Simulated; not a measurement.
**Which arrangement of a defect in monoclinic HfO2 is lowest?**

Calculated with an electronic-structure code (density functional theory, PAW, plane waves); no spin–orbit coupling unless a column names it. Supercell Hf32O63C, charge −2, a = 10.192 Å, b = 10.353 Å, c = 10.541 Å, α = 90.00°, β = 99.61°, γ = 90.00°, the single k point (¼, ¼, ¼) without its symmetry partners. All starts hold the same atoms, so total energies compare directly. Each was relaxed with PBEsol in a fixed cell; other functionals are single points on PBEsol atoms.

Starts (places in fractions of the cell):
- start 1: C started on an O site at (0.276, 0.629, 0.510)
- start 2: C started on an O site at (0.464, 0.419, 0.580)

Problem. Which start is likely to end lowest, and by about how much?

Solution. PBEsol: start 1, by 0.97 eV over the next; HSE06: start 1, by 1.02 eV over the next.

```
  start  PBEsol energy above the lowest (eV)  HSE06 energy above the lowest (eV)  moment (μB; PBEsol, HSE06)        nearest atoms at the end (Å)
start 1                                 0.00                                0.00                 0 (no spin)  Hf 2.09, Hf 2.10, Hf 2.11, Hf 2.14
start 2                                 0.97                                1.02                 0 (no spin)   Hf 2.02, Hf 2.03, Hf 2.09, O 2.66
```

The functionals agree on the lowest. By HSE06 the Boltzmann weight of the second against the lowest is about 7e-06 at 1000 K, before site counts and vibrations.

Nearest atoms count from the first placed atom, else from the first vacant site. Each end is a point of small forces, not tested as a minimum, and a lower structure may exist that no start reached.

Wall time of the runs with 96 atoms in the input: PBEsol relaxation (2 runs), 7.9 to 18 s each; HSE06 single point (2 runs), 53 s to 1.8 min each. They ran on one NVIDIA GB200 or H100 GPU, with 4 to 8 threads of AMD EPYC 7R13 or Arm Neoverse V2. Launch command of the longest: `dft run in.yaml --threads 4 --pin off --max-ram 42750MiB --runs-dir r --events-out ev --progress --plain --backend cuda --devices 0, --max-vram 37GiB`. Each time covers all that its run computed. The hosts were shared with other jobs. The program was a development build.
